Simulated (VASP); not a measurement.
# AlP (Imm2) in VASP: further runs

Aim: see how the results for AlP move with the level of theory and the settings. Levels: PBE, HSE06, PBE0. Tasks: band structure.

Program: VASP 6.6.1. These are calculated values, not measurements. Logs are shortened: lines on timing, memory, paths and dates and some standing lists are left out, and cuts for length are marked.

## (1) The structure

Symmetry: Imm2, No. 44, orthorhombic system. Conventional cell: a = 3.870 Å, b = 3.941 Å, c = 5.473 Å, α = 90.00°, β = 90.00°, γ = 90.00°. Around Al (site symmetry mm2) lie 4 P at 2.37 to 2.40 Å. P (site symmetry mm2) has 4 Al at 2.37 to 2.40 Å as nearest neighbours.

The cell was built by a generator and isn't the measured one.

## (2) Band structure, PBE, non-collinear spin, zero start, spin-orbit coupling

Input file INCAR:

```
ALGO = Normal
EDIFF = 1E-6
ENCUT = 520
GGA = PE
GGA_COMPAT = False
ISIF = 2
ISMEAR = 0
KPAR = 4
LASPH = True
LCHARG = False
LORBIT = 11
LREAL = False
LSORBIT = True
LWAVE = False
MAGMOM = 0 0 0 0 0 0 0 0 0 0 0 0
NBANDS = 30
NELM = 80
PREC = Accurate
SIGMA = 0.02
```

Input file KPOINTS:

```
k-points
0
Gamma
  6 5 6
```

Input file POSCAR:

```
AlP                                     
1.0
    3.8699723759      0.0000000000      0.0000000000
    0.0000000000      5.4729674200      0.0000000000
    0.0000000000      0.0000000000      3.9407999785
  Al              P             
     2     2
Direct
     0.0000000000000000    1.0000000000000000    0.0000000000000000
     0.5000000000000000    0.5000000000000000    0.5000000000000000
     1.0000000000000000    0.2500000000000000    0.5000000000000000
     0.5000000000000000    0.7500000000000000    1.0000000000000000
```

Input file KPOINTS_OPT:

```
path GXMGZRAZ,XR,MA
15
line-mode
reciprocal
 0.0000000000  0.0000000000  0.0000000000  G
 0.0000000000  0.0000000000 -0.5000000000  X

 0.0000000000  0.0000000000 -0.5000000000  X
-0.5000000000  0.0000000000 -0.5000000000  M

-0.5000000000  0.0000000000 -0.5000000000  M
 0.0000000000  0.0000000000  0.0000000000  G

 0.0000000000  0.0000000000  0.0000000000  G
 0.0000000000 -0.5000000000  0.0000000000  Z

 0.0000000000 -0.5000000000  0.0000000000  Z
 0.0000000000 -0.5000000000 -0.5000000000  R

 0.0000000000 -0.5000000000 -0.5000000000  R
-0.5000000000 -0.5000000000 -0.5000000000  A

-0.5000000000 -0.5000000000 -0.5000000000  A
 0.0000000000 -0.5000000000  0.0000000000  Z

 0.0000000000  0.0000000000 -0.5000000000  X
 0.0000000000 -0.5000000000 -0.5000000000  R

-0.5000000000  0.0000000000 -0.5000000000  M
-0.5000000000 -0.5000000000 -0.5000000000  A
```

Potentials or basis: VASP PAW PBE potentials, release 64 (Al, P).

Run with:

```sh
$ cat potpaw_PBE.64/Al/POTCAR potpaw_PBE.64/P/POTCAR > POTCAR
$ mpirun -np 4 vasp_ncl > vasp.out
```

OUTCAR:

```text
EDIFF = 1E-6
   ENCUT = 520
   GGA = PE
   ISIF = 2
   ISMEAR = 0
   LASPH = True
   LORBIT = 11
   LREAL = False
   LSORBIT = True
   NELM = 80
   PREC = Accurate

 ion  position               nearest neighbor table
   1  0.000  0.000  0.000-   4 2.37   4 2.37   3 2.40   3 2.40
   2  0.500  0.500  0.500-   3 2.37   3 2.37   4 2.40   4 2.40
   3  0.000  0.250  0.500-   2 2.37   2 2.37   1 2.40   1 2.40
   4  0.500  0.750  0.000-   1 2.37   1 2.37   2 2.40   2 2.40

  LATTYP: Found a simple orthorhombic cell.
 ALAT       =     3.8699723759
 B/A-ratio  =     1.0183018367
 C/A-ratio  =     1.4142135624

  Lattice vectors:

 A1 = (  -3.8699723759,   0.0000000000,   0.0000000000)
 A2 = (   0.0000000000,   0.0000000000,   3.9407999785)
 A3 = (   0.0000000000,   5.4729674200,   0.0000000000)

Analysis of symmetry for initial positions (statically):
=====================================================================
 Subroutine PRICEL returns following result:

  LATTYP: Found a body centered orthorhombic cell.
 ALAT       =     3.8699723759
 B/A-ratio  =     1.0183018367
 C/A-ratio  =     1.4142135624
[... 12 lines left out ...]
 Subroutine GETGRP returns: Found  4 space group operations
 (whereof  4 operations were pure point group operations)
 out of a pool of  8 trial point group operations.

The static configuration has the point symmetry C_2v.

Analysis of symmetry for dynamics (positions and initial velocities):
=====================================================================
 Subroutine PRICEL returns following result:

  LATTYP: Found a body centered orthorhombic cell.
 ALAT       =     3.8699723759
 B/A-ratio  =     1.0183018367
 C/A-ratio  =     1.4142135624
[... 12 lines left out ...]
 Subroutine GETGRP returns: Found  4 space group operations
 (whereof  4 operations were pure point group operations)
 out of a pool of  8 trial point group operations.

The dynamic configuration has the point symmetry C_2v.

Analysis of structural, dynamic, and magnetic symmetry:
=====================================================================
 Subroutine PRICEL returns following result:

  LATTYP: Found a body centered orthorhombic cell.
 ALAT       =     3.8699723759
 B/A-ratio  =     1.0183018367
 C/A-ratio  =     1.4142135624
[... 12 lines left out ...]
 Subroutine GETGRP returns: Found  4 space group operations
 (whereof  4 operations were pure point group operations)
 out of a pool of  8 trial point group operations.

The overall configuration has the point symmetry C_2v.

 Subroutine INISYM returns: Found  4 space group operations
 (whereof  4 operations are pure point group operations),
 and found     2 'primitive' translations

----------------------------------------------------------------------------------------

                                     Primitive cell

  volume of cell :      41.7335

  direct lattice vectors                    reciprocal lattice vectors
     1.934986188  2.736483710  1.970399989    -0.000000000  0.182716235  0.253755584
    -1.934986188  2.736483710 -1.970399989    -0.258399777  0.182716235 -0.000000000
    -1.934986188 -2.736483710  1.970399989    -0.258399777 -0.000000000  0.253755584

  length of vectors
     3.887800247  3.887800247  3.887800247     0.312693330  0.316473802  0.362163418

  position of ions in fractional coordinates (direct lattice)
     0.000000000  0.000000000  0.000000000
     0.750000000  0.250000000  0.500000000

  ion indices of the primitive-cell ions
   primitive index   ion index
                 1           1
                 2           3

----------------------------------------------------------------------------------------

 KPOINTS: k-points

Automatic generation of k-mesh.
 Grid dimensions read from file:
 generate k-points for:    6    5    6

 Generating k-lattice:

  Cartesian coordinates                     Fractional coordinates (reciprocal lattice)
     0.043066630  0.000000000  0.000000000     0.166666667  0.000000000  0.000000000
     0.000000000  0.036543247  0.000000000     0.000000000  0.200000000  0.000000000
     0.000000000  0.000000000  0.042292597     0.000000000  0.000000000  0.166666667

  Length of vectors
     0.043066630  0.036543247  0.042292597

  Shift w.r.t. Gamma in fractional coordinates (k-lattice)
     0.000000000  0.000000000  0.000000000

 Subroutine IBZKPT returns following result:
[... 54 lines left out ...]
   NFREE  =      0    steps in history (QN), initial steepest desc. (CG)
   ISIF   =      2    stress and relaxation
   ISYM   =      2    0-nonsym 1-usesym 2-fastsym
   POTIM  = 0.5000    time-step for ionic-motion
   TEBEG  =    0.0;   TEEND  =   0.0 temperature during run
   PSTRESS=    0.0 pullay stress
   NELECT =      16.0000    total number of electrons
   NUPDOWN=      -1.0000    fix difference up-down
   EMIN   =  10.00;   EMAX   =-10.00  energy-range for DOS
   EFERMI =   0.00;   METHOD = LEGACY
   ISMEAR =     0;   SIGMA  =   0.02  broadening in eV -4-tet -1-fermi 0-gaus
   EFERMI_NEDOS =   21; number of points for ismear=-14 and -15
   IALGO  =     38    algorithm
   IMIX   =      4    mixing-type and parameters
     AMIX     =   0.40;   BMIX     =  1.00
     AMIX_MAG =   1.60;   BMIX_MAG =  1.00
  volume/ion in A,a.u.               =      20.87       140.82
  Fermi-wavevector in a.u.,A,eV,Ry     =   0.943937  1.783783 12.123029  0.891018
  Thomas-Fermi vector in A             =   2.071693
   LORBIT       =     11    0 simple, 1 ext, 2 COOP (PROOUT), +10 PAW based schemes
   GGA     = PE    functional components
   LHFCALC =     F    Hartree Fock is set to
   AEXX    =    0.0000 exact exchange contribution
   IVDW    =     0    specifies the selected vdW correction
   LEPSILON=     F    determine dielectric tensor
   LRPA    =     F    only Hartree local field effects (RPA)
 Gauss-broadening in eV      SIGMA  =   0.02
  energy-cutoff  :      520.00
  volume of cell :       83.47
 maximum number of plane-waves:      4534
 NGX is ok and might be reduce to    30
   NGX = 15   NGY = 21   NGZ = 15

 number of electron      16.0000000 magnetization       0.0000000      0.0000000      0.0000000

 number of electron      16.0000004 magnetization       0.0000000     -0.0000000     -0.0000000

 number of electron      16.0000004 magnetization      -0.0000000      0.0000000      0.0000000

 Free energy of the ion-electron system (eV)
  ---------------------------------------------------
  ext. energy  EPLUGINS =         0.00000000
  ---------------------------------------------------
  free energy    TOTEN  =       -20.74308946 eV

  energy without entropy =      -20.74308946  energy(sigma->0) =      -20.74308946

 E-fermi :   4.4748     XC(G=0):  -9.1109

 val. band max:        4.3944592071   @ k =   0.0000   0.0000   0.0000
 cond. band min:       5.9386502332   @ k =   0.0000   0.0000   0.0000
 fundamental gap:      1.5441910261
 Fermi energy:         4.4747617317

 k-point     1 :       0.0000    0.0000    0.0000
  band No.  band energies     occupation
      1      -7.0104      1.00000
      2      -7.0104      1.00000
      3      -4.7353      1.00000
      4      -4.7353      1.00000
      5      -0.8303      1.00000
      6      -0.8303      1.00000
[... 733 lines left out ...]
     27       9.6386      0.00000
     28       9.6386      0.00000

 [... further k-points ...]

 [bands above 28 left out]

------------------------ aborting loop because EDIFF is reached ----------------------------------------

  FORCE on cell =-STRESS in cart. coord.  units (eV):
  Direction    XX          YY          ZZ          XY          YZ          ZX
  --------------------------------------------------------------------------------------
  -------------------------------------------------------------------------------------
  Total        0.7234412      0.1775321     -0.8633149      0.0000000      0.0000000      0.0000000
  in kB       13.8866888      3.4077856    -16.5716090      0.0000000      0.0000000      0.0000000
  external PRESSURE =       0.2409551 kB  Pullay stress =       0.0000000 kB

 VOLUME and BASIS-vectors are now :
 -----------------------------------------------------------------------------
  energy-cutoff  :      520.00
  volume of cell :       83.47
      direct lattice vectors                 reciprocal lattice vectors
     3.869972376  0.000000000  0.000000000     0.258399777  0.000000000  0.000000000
     0.000000000  5.472967420  0.000000000     0.000000000  0.182716235  0.000000000
     0.000000000  0.000000000  3.940799978     0.000000000  0.000000000  0.253755584

 POSITION                                       TOTAL-FORCE (eV/Angst)
 -----------------------------------------------------------------------------------
      0.00000      0.00000      0.00000         0.000000      0.138288     -0.000000
      1.93499      2.73648      1.97040         0.000000      0.138288      0.000000
      0.00000      1.36824      1.97040         0.000000     -0.138288     -0.000000
      1.93499      4.10473      0.00000         0.000000     -0.138288     -0.000000
 -----------------------------------------------------------------------------------
    total drift:                                0.000000     -0.000499     -0.000000

  FREE ENERGIE OF THE ION-ELECTRON SYSTEM (eV)
  ---------------------------------------------------
  free  energy   TOTEN  =       -20.7430894568 eV

  energy  without entropy=      -20.7430894568  energy(sigma->0) =      -20.74308946

 Spin-Orbit-Coupling matrix elements

 Ion:    1  E_soc:     -0.0001189
 l=   1
     0.0000000    -0.0000196    -0.0000200
    -0.0000196     0.0000000    -0.0000199
    -0.0000200    -0.0000199     0.0000000
 l=   2
     0.0000000     0.0000000     0.0000000     0.0000000     0.0000000
     0.0000000     0.0000000     0.0000000     0.0000000     0.0000000
     0.0000000     0.0000000     0.0000000     0.0000000     0.0000000
     0.0000000     0.0000000     0.0000000     0.0000000     0.0000000
     0.0000000     0.0000000     0.0000000     0.0000000     0.0000000
 l=   3
     0.0000000     0.0000000     0.0000000     0.0000000     0.0000000     0.0000000     0.0000000
     0.0000000     0.0000000     0.0000000     0.0000000     0.0000000     0.0000000     0.0000000
     0.0000000     0.0000000     0.0000000     0.0000000     0.0000000     0.0000000     0.0000000
     0.0000000     0.0000000     0.0000000     0.0000000     0.0000000     0.0000000     0.0000000
[... 49 lines left out ...]
 l=   2
     0.0000000     0.0000000     0.0000000     0.0000000     0.0000000
     0.0000000     0.0000000     0.0000000     0.0000000     0.0000000
     0.0000000     0.0000000     0.0000000     0.0000000     0.0000000
     0.0000000     0.0000000     0.0000000     0.0000000     0.0000000
     0.0000000     0.0000000     0.0000000     0.0000000     0.0000000
 l=   3
     0.0000000     0.0000000     0.0000000     0.0000000     0.0000000     0.0000000     0.0000000
     0.0000000     0.0000000     0.0000000     0.0000000     0.0000000     0.0000000     0.0000000
     0.0000000     0.0000000     0.0000000     0.0000000     0.0000000     0.0000000     0.0000000
     0.0000000     0.0000000     0.0000000     0.0000000     0.0000000     0.0000000     0.0000000
     0.0000000     0.0000000     0.0000000     0.0000000     0.0000000     0.0000000     0.0000000
     0.0000000     0.0000000     0.0000000     0.0000000     0.0000000     0.0000000     0.0000000
     0.0000000     0.0000000     0.0000000     0.0000000     0.0000000     0.0000000     0.0000000

 total charge

# of ion       s       p       d       tot
------------------------------------------
    1        0.394   0.375   0.000   0.769
    2        0.394   0.375   0.000   0.769
    3        1.010   1.581   0.000   2.591
    4        1.010   1.581   0.000   2.591
--------------------------------------------------
tot          2.808   3.911   0.000   6.719

 magnetization (x)

# of ion       s       p       d       tot
------------------------------------------
    1        0.000   0.000   0.000   0.000
    2        0.000   0.000   0.000   0.000
    3        0.000   0.000   0.000   0.000
    4        0.000   0.000   0.000   0.000
--------------------------------------------------
tot          0.000   0.000   0.000   0.000

 magnetization (y)

# of ion       s       p       d       tot
------------------------------------------
    1        0.000   0.000   0.000   0.000
    2        0.000   0.000   0.000   0.000
    3        0.000   0.000   0.000   0.000
    4        0.000   0.000   0.000   0.000
--------------------------------------------------
tot          0.000   0.000   0.000   0.000

 magnetization (z)

# of ion       s       p       d       tot
------------------------------------------
    1        0.000   0.000   0.000   0.000
    2        0.000   0.000   0.000   0.000
    3        0.000   0.000   0.000   0.000
    4        0.000   0.000   0.000   0.000
--------------------------------------------------
tot          0.000   0.000   0.000   0.000
```

Wall time 2.1 min (4 MPI ranks of AMD EPYC 9R45 (Zen 5), shared host); peak memory 0.64 GiB.

Results:

```
Free energy                                           : -20.7431 eV
Pressure                                              : 0.0 GPa
Largest force                                         : 0.138 eV/Å
Net moment                                            : 0.00 μB per cell
Valence electrons inside the program's atomic spheres : Al 0.77; P 2.59
```

Forces in eV/Å, atoms in the order of the input:
```
Al   0.000  0.138  0.000
Al   0.000  0.138  0.000
P    0.000 -0.138  0.000
P    0.000 -0.138  0.000
```

Moments on the atoms (μB; x, y, z):
```
Al  0.00 0.00 0.00
Al  0.00 0.00 0.00
P   0.00 0.00 0.00
P   0.00 0.00 0.00
```

## (3) Band structure, HSE06

POSCAR is that of step 2.

Input file INCAR.step1:

```
ALGO = Normal
EDIFF = 1E-5
ENCUT = 520
GGA = PE
ISIF = 2
ISMEAR = 0
KPAR = 4
LASPH = True
LCHARG = False
LREAL = False
LWAVE = True
NBANDS = 16
NELM = 80
PREC = Accurate
SIGMA = 0.02
```

Input file INCAR.step2:

```
ALGO = Normal
EDIFF = 1E-6
ENCUT = 520
GGA = PE
HFSCREEN = 0.2
ISIF = 2
ISMEAR = 0
ISTART = 1
KPAR = 4
LASPH = True
LCHARG = False
LHFCALC = True
LREAL = False
LWAVE = False
NBANDS = 16
NELM = 80
PREC = Accurate
PRECFOCK = Fast
SIGMA = 0.02
```

Input file KPOINTS:

```
k-points
0
Gamma
  5 4 5
```

Changes to KPOINTS_OPT since step 2:

```diff
@@ -1,3 +1,3 @@
 path GXMGZRAZ,XR,MA
-15
+10
 line-mode
```

Potentials or basis: VASP PAW PBE potentials, release 64 (Al, P).

Run with:

```sh
$ cat potpaw_PBE.64/Al/POTCAR potpaw_PBE.64/P/POTCAR > POTCAR
$ cp INCAR.step1 INCAR
$ mpirun -np 4 vasp_std > vasp.out
$ cp INCAR.step2 INCAR
$ mpirun -np 4 vasp_std > vasp.out
```

OUTCAR:

```text
EDIFF = 1E-6
   ENCUT = 520
   GGA = PE
   HFSCREEN = 0.2
   ISIF = 2
   ISMEAR = 0
   ISTART = 1
   LASPH = True
   LHFCALC = True
   LREAL = False
   NELM = 80
   PREC = Accurate
   PRECFOCK = Fast

 ion  position               nearest neighbor table
   1  0.000  0.000  0.000-   4 2.37   4 2.37   3 2.40   3 2.40
   2  0.500  0.500  0.500-   3 2.37   3 2.37   4 2.40   4 2.40
   3  0.000  0.250  0.500-   2 2.37   2 2.37   1 2.40   1 2.40
[... 681 lines left out ...]
     15      13.9553      0.00000
     16      14.5177      0.00000

 [... further k-points ...]
[... 5 lines left out ...]
  --------------------------------------------------------------------------------------
  -------------------------------------------------------------------------------------
  Total       -0.1073546     -0.7189693     -1.7541307      0.0000000      0.0000000      0.0000000
  in kB       -2.0607073    -13.8008495    -33.6711076      0.0000000      0.0000000      0.0000000
  external PRESSURE =     -16.5108881 kB  Pullay stress =       0.0000000 kB

 VOLUME and BASIS-vectors are now :
 -----------------------------------------------------------------------------
  energy-cutoff  :      520.00
  volume of cell :       83.47
      direct lattice vectors                 reciprocal lattice vectors
     3.869972376  0.000000000  0.000000000     0.258399777  0.000000000  0.000000000
     0.000000000  5.472967420  0.000000000     0.000000000  0.182716235  0.000000000
     0.000000000  0.000000000  3.940799978     0.000000000  0.000000000  0.253755584

 POSITION                                       TOTAL-FORCE (eV/Angst)
 -----------------------------------------------------------------------------------
      0.00000      0.00000      0.00000         0.000000      0.135260      0.000000
      1.93499      2.73648      1.97040         0.000000      0.135260      0.000000
      0.00000      1.36824      1.97040         0.000000     -0.135260      0.000000
      1.93499      4.10473      0.00000         0.000000     -0.135260      0.000000
 -----------------------------------------------------------------------------------
    total drift:                               -0.000000     -0.000483      0.000000

  FREE ENERGIE OF THE ION-ELECTRON SYSTEM (eV)
  ---------------------------------------------------
  free  energy   TOTEN  =       -24.0416556600 eV

  energy  without entropy=      -24.0416556600  energy(sigma->0) =      -24.04165566
```

OUTCAR.step1:

```text
EDIFF = 1E-5
   ENCUT = 520
   GGA = PE
   ISIF = 2
[... 709 lines left out ...]
      0.00000      0.00000      0.00000        -0.000000      0.137754      0.000000
      1.93499      2.73648      1.97040        -0.000000      0.137754      0.000000
      0.00000      1.36824      1.97040         0.000000     -0.137754      0.000000
      1.93499      4.10473      0.00000         0.000000     -0.137754     -0.000000
 -----------------------------------------------------------------------------------
    total drift:                                0.000000     -0.000524      0.000000

  FREE ENERGIE OF THE ION-ELECTRON SYSTEM (eV)
  ---------------------------------------------------
  free  energy   TOTEN  =       -20.7302605750 eV

  energy  without entropy=      -20.7302605750  energy(sigma->0) =      -20.73026058
```

Run time: 8.8 min. Hardware: 4 MPI ranks of AMD EPYC 9R45 (Zen 5), shared host; peak memory 0.39 GiB.

Results:

| Quantity | Value |
| --- | --- |
| Free energy | -24.0417 eV |
| Pressure | -1.7 GPa |
| Largest force | 0.135 eV/Å |
| Band gap on the k mesh | 2.26 eV |
| Band gap along the path | 2.26 eV |

Forces in eV/Å, atoms in the order of the input:
```
Al   0.000  0.135  0.000
Al   0.000  0.135  0.000
P    0.000 -0.135  0.000
P    0.000 -0.135  0.000
```

Levels at the corners of the path, in eV from the valence-band top:
```tsv
point	band 6	band 7	band 8	band 9	band 10	band 11
Γ	-0.07	-0.02	0.00	2.26	3.18	3.96
X	-3.02	-0.94	-0.94	4.61	4.61	7.09
X	-3.02	-0.94	-0.94	4.61	4.61	7.09
M	-2.27	-2.27	-2.27	2.32	2.32	3.25
M	-2.27	-2.27	-2.27	2.32	2.32	3.25
Γ	-0.07	-0.02	0.00	2.26	3.18	3.96
Γ	-0.07	-0.02	0.00	2.26	3.18	3.96
Z	-1.51	-1.37	-1.37	3.60	3.60	4.93
Z	-1.51	-1.37	-1.37	3.60	3.60	4.93
R	-0.86	-0.78	-0.78	3.61	3.61	5.73
R	-0.86	-0.78	-0.78	3.61	3.61	5.73
A	-3.40	-3.00	-3.00	5.21	5.21	6.96
A	-3.40	-3.00	-3.00	5.21	5.21	6.96
Z	-1.51	-1.37	-1.37	3.60	3.60	4.93
X	-3.02	-0.94	-0.94	4.61	4.61	7.09
R	-0.86	-0.78	-0.78	3.61	3.61	5.73
M	-2.27	-2.27	-2.27	2.32	2.32	3.25
A	-3.40	-3.00	-3.00	5.21	5.21	6.96
```

Caveat: the PAW data sets were made with another functional, which shifts forces and pressure a little.

(Continued in part 2 of 2.)
